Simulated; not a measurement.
This input for YSi in the CsCl-type structure was spoiled on purpose:

```yaml
crystal:
  lattice:
    - [3.5403574092, 0.0, 0.0]
    - [0.0, 3.5403574092, 0.0]
    - [0.0, 0.0, 3.5403574092]
  atoms:
    - { symbol: "Y", position: [0.0, 0.0, 0.0] }
    - { symbol: Si, position: [0.5, 0.5, 0.5] }
basis:
  ecutwfc: 420
  ecutrho_ratio: 4
kpoints:
  mp_grid: { grid: [10, 10, 10] }
hamiltonian:
  xc: pbe
scf:
  occupations: { method: gaussian, width: 0.05 }
  max_iter: [1, 2]
output:
  forces: true
  stress: true
```

Launched as:
```sh
dft run input.yaml --threads 2 --pin off --max-ram 2662MiB --backend cpu --events-out ev --progress --plain --runs-dir out
```

Question: What is wrong with it?

Answer: A value of the wrong type. Against the sound input: scf.max_iter: [1, 2].

What the program printed:

```
Error: YAML parse error: error: line 18 column 13: expected string scalar
  --> <input>:18:13
   |
```

The input was refused before any iteration. Cost: 0.02 s on 2 threads of Arm Neoverse V2, with other jobs on the host, peak memory 0.022 GiB. The run before the change (PBE, 420 eV, 10×10×10 mesh) gave:

| run | P (GPa) | gap on the mesh (eV) | cell moment (μB) | largest force component (eV/Å) |
| --- | --- | --- | --- | --- |
| sound | 0.0 | metal | – | 0.000 |

The cell came from substitution into a structure type; no database entry of this phase was matched, which doesn't show that none exists.

Of that run: The cell is a metal with an odd number of electrons, and spin polarisation wasn't tried. A displaced or strained copy of the relaxed cell lay 3.2 meV/atom lower, so the structure isn't a true minimum at this level, unless the mesh, which matters in a metal, makes it so.
